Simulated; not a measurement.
Zincblende ZnO was put through the program (plane waves). The cell was relaxed with r2SCAN and then strained (isotropic +3.65 % on every length), with the atoms relaxed again with r2SCAN; k points keep the names of the unstrained zone.

Structure:
```
Zn O
1.0
     0.00000    2.35948    2.35948
     2.35948    0.00000    2.35948
     2.35948    2.35948    0.00000
Zn O
1 1
Direct
  0.00000 0.00000 0.00000
  0.25000 0.25000 0.25000
```

Abridged output:
```
scf.n_extra_bands = 4 over 9 filled bands (N_el = 18.0): the run solves 13 bands
Functional definition: r2SCAN
Crystal: 2 atoms, lattice volume = 26.271 Å³
Basis set: ecut = 500 eV, 645 PW (Γ)
Symmetry: 24 space group operations
Space group: F-43m (ITA 216)
k-points: 47 of 1000 (time reversal used)
preconditioner: auto → none  [insulator: Δε(μ)=1.103 eV  ℏωp=30.7 eV]
SCF 1 converged in 8 iterations: F = -3894.791197 eV  dr2 = 2.57e-8
SCF converged after 8 iterations
Free energy (F): -3894.791197 eV
Fermi energy:    5.449765 eV
--- Per-component energies (eV) ---
  E_band       = 2.919734
  E_kinetic    = 303.492221
  E_local      = -2078.204435
  E_nonlocal   = 670.925939
  E_hartree    = 854.331481
  E_xc         = -195.172882
  E_vxc        = -156.289200
  E_paw        = -2014.622040
  E_vpaw       = -455.237789
  E_vtau       = 9.572643
  E_ewald      = -1435.327996
  E_core_change = -0.214560
--- Forces (eV/Å), atoms counted from 1 ---
  atom   1  Zn      0.00000      0.00000      0.00000
  atom   2  O       0.00000      0.00000      0.00000
--- Stress (GPa, compression-positive) ---
      -12.747337       0.000000       0.000000
        0.000000     -12.747337       0.000000
        0.000000       0.000000     -12.747337
  P = ⅓ Tr σ = -12.7473 GPa (-127.473 kbar)
--- Band table (eV; the first three rows and the last of 47) ---
  k-point 0: bands = […, 0.0053, 1.0469, 1.0469, 5.4498, 5.4498, 5.4498, 6.4191, 19.1741, 19.1741, 19.1741]
  k-point 1: bands = […, 0.0319, 1.0434, 1.0434, 4.7530, 5.3842, 5.3842, 7.1831, 18.3179, 19.2478, 19.2478]
  k-point 2: bands = […, 0.0981, 1.0421, 1.0421, 3.7479, 5.2121, 5.2121, 8.3575, 16.7331, 19.3227, 19.3227]
  k-point 46: bands = […, 0.7349, 1.0629, 1.3813, 2.0484, 2.9847, 3.4901, 12.7803, 14.3514, 16.8237, 17.1579]
```

Levels at the listed points, from bands.tsv (eV from the Fermi energy, bands near the gap, counted from 0):
```tsv
# k_distance	band_4	band_5	band_6	band_7	band_8	band_9	band_10	band_11	band_12
# fermi_ev = 5.449765
# [0, 0, 0] at k_distance = 0.000000
# [-0.5, -0.5, 0] at k_distance = 1.331475
# [-0.375, -0.375, 0.25] at k_distance = 1.802223
# [-0.375, 0, 0.375] at k_distance = 2.617582
# [0, 0, 0.5] at k_distance = 3.432941
# [-0.5, -0.25, 0.25] at k_distance = 4.374436
# levels_relative_to = fermi_ev
0.000	-4.403	-4.403	0.000	0.000	0.000	0.969	13.724	13.724	13.724
1.331	-4.374	-4.286	-3.079	-1.951	-1.951	5.708	8.894	11.684	14.394
1.802	-4.347	-4.085	-3.681	-2.449	-1.509	7.064	8.557	10.814	14.102
2.618	-4.347	-4.085	-3.681	-2.449	-1.509	7.064	8.557	10.814	14.102
3.433	-4.333	-4.333	-4.090	-0.702	-0.702	5.688	8.175	13.387	13.387
4.374	-4.406	-4.033	-3.435	-2.523	-1.960	7.586	8.903	11.351	11.371
```
In order the rows are Γ, X, U, K, L, W.

Q: Which of these blocks stood in the input: relax, gw, phonons, dielectric, magnetization (spin_orbit)?

A: None of them. A single point prints forces and stress when the output block asks for them.

Q: Which k mesh was typed?

A: 10×10×10, Γ-centred.

Q: How were the bands filled?

A: Fixed occupations.

Note: simulated data, non-magnetic, for a generated structure that need not be the stable one.

The r2SCAN single point behind this (2 atoms in its input) took 1.5 s (wall time) on 4 threads (processor not recorded). The program was a development build.
